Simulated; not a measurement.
BaO, CsCl type, relaxed with r2SCAN, was run in a PAW code under altered settings. All numbers are computed, without spin polarisation but where a row says otherwise.

```yaml
crystal:
  lattice:
    - [3.31891, 0.00000, 0.00000]
    - [0.00000, 3.31891, 0.00000]
    - [0.00000, 0.00000, 3.31891]
  atoms:
    - { symbol: Ba, position: [0.00000, 0.00000, 0.00000] }
    - { symbol: O, position: [0.50000, 0.50000, 0.50000] }
```

The base run's other keys:
```yaml
kpoints:
  mp_grid: { grid: [6, 6, 6] }
hamiltonian:
  xc: pbesol
scf:
  occupations: { method: fixed }
  n_extra_bands: 4
```

It takes 7 iterations with 739 plane waves at 420 eV and 20 k points, and leaves a mean stress of -3.18 GPa. The gap over this mesh is 1.785 eV.

Outcomes, with energy and stress as changes against the base:
```
                            setting            outcome  ΔF (meV/atom)  Δ mean stress (GPa)  gap on the mesh (eV)  iterations
                    scf.max_iter: 1      not converged              –                    –                     –           1
               scf.n_extra_bands: 1          converged            0.0                 0.00                 1.785           6
                 scf.mixing.ndim: 1          converged            0.0                 0.00                 1.785          16
                 basis.ecutwfc: 250  converged, warned           +931                +0.39                 1.820           8
              scf.n_extra_bands: 24          converged            0.0                 0.00                 1.785           7
        scf.eigensolver.kind: dense          converged            0.0                 0.00                 1.785           6
scf.convergence.dr2_threshold: 0.01  converged, warned            0.0                  0.0                 1.784           6
                 basis.ecutwfc: 600          converged           -3.3                 0.00                 1.784           7
                 basis.ecutwfc: 500          converged           -3.1                 0.00                 1.784           6
    kpoints.mp_grid.grid: [1, 1, 8]  converged, warned          +2831               +45.90                 1.119           8
    scf.mixing.preconditioner: none          converged            0.0                 0.00                 1.785           7
    scf.occupations: gaussian 0.001          converged            0.0                 0.00                 1.785           6
                hamiltonian.xc: lda          converged              –                -2.98                 1.776           7
               hamiltonian.xc: hse6            refused              –                    –                     –           –
```
A dash marks a value that wasn't obtained or can't be compared. Stress is positive in compression. Its mean hides that meshes of lower symmetry stress the axes unequally.

- scf.max_iter: 1. The run did not converge. It stopped after 1 iteration; the base needs 7. Nothing that it printed is a property of the solid. Error: did not converge after 1 iteration: dr2 = 8.29e-2 (threshold 1.00e-7), under the density mixer `msr1`, which `scf.mixing.algorithm: auto` chose by the deck's other keys (type `scf.mixing.algorithm: msr1` to keep it) […]
- basis.ecutwfc: 250. 341 plane waves in place of 739. The free energy moves by +931 meV an atom, the mean stress by +0.39 GPa and the gap on the mesh by +0.036 eV (to 1.820). The basis is too small: these are errors of the cutoff. Warned: cutoff below recommended.
- scf.convergence.dr2_threshold: 0.01. It converges in 6 iterations against the base's 7. Even so loose a threshold leaves the results unchanged here, which can't be counted on. Warned: force scf threshold loose, stress scf threshold loose.
- basis.ecutwfc: 600. 1213 plane waves in place of 739. The free energy moves by -3.3 meV an atom, the mean stress by 0.00 GPa and the gap on the mesh by -0.001 eV (to 1.784). The base cutoff was converged to that degree.
- kpoints.mp_grid.grid: [1, 1, 8]. The free energy moves by +2831 meV an atom, the mean stress by +45.90 GPa and the gap on the mesh by -0.666 eV (to 1.119). The mesh breaks the crystal's symmetry, so the stress, and any force that symmetry no longer fixes, lose it too. The mesh is too coarse. Warned: symmetry narrowed by mesh.
- hamiltonian.xc: lda. The mean stress moves by -2.98 GPa and the gap on the mesh by -0.009 eV (to 1.776). It's another functional on the same cell, so totals aren't comparable.
- hamiltonian.xc: hse6. It is rejected at once. Error: YAML parse error: line 12 column 7: hamiltonian.xc: unknown variant `hse6`, expected one of […]

Within 1 meV an atom, 0.1 GPa and 0.005 eV of the base stay: scf.n_extra_bands: 1; scf.mixing.ndim: 1; scf.n_extra_bands: 24; scf.eigensolver.kind: dense; scf.convergence.dr2_threshold: 0.01; scf.mixing.preconditioner: none; scf.occupations: gaussian 0.001.

The runs are scalar-relativistic, without spin-orbit coupling.

Time and hardware: 14 of the runs behind this (inputs of 2 atoms; 1 unconverged or failed) lasted 0.68 to 19 s of wall time each (median 1.1 s), on 4 threads (processor not recorded). Of these: PBEsol single point, 1.1 s. Launch command: `dft run input.yaml --threads 4 --pin off --max-ram 3686MiB --backend cpu --events-out ev --progress --plain --runs-dir out`. The program was a development build.
